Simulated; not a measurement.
## Equation of state of chromium, hcp

All numbers below come from DFT, RPBE, plane waves (420 eV) with PAW, scalar-relativistic. (PAW data from PBE, frozen cores regenerated.)

The cell is scaled uniformly from the relaxed one, with fractional coordinates and shape fixed. Energies are extrapolated to zero smearing, pressures are those at the given smearing. Magnetic state: non-magnetic.

```tsv
V (Å³/atom)	E − E₀ (meV/atom)	P (GPa)
10.715	150.4	36.97
11.203	61.9	22.04
11.690	14.3	9.90
12.177	0.0	0.03
12.664	12.7	-7.99
13.151	47.5	-14.50
13.638	100.1	-19.77
```

Question: Fit a third-order Birch-Murnaghan equation.

Answer: V₀ = 12.17 Å³/atom, B₀ = 222 GPa, B₀′ = 4.2.

Timing: 7 timed runs behind this (RPBE equation of state) took 12 to 21 s of wall time each (median 14 s), on 2 threads of Intel Xeon Platinum 8259CL (Skylake/Cascade Lake). Shared hosts; development build.
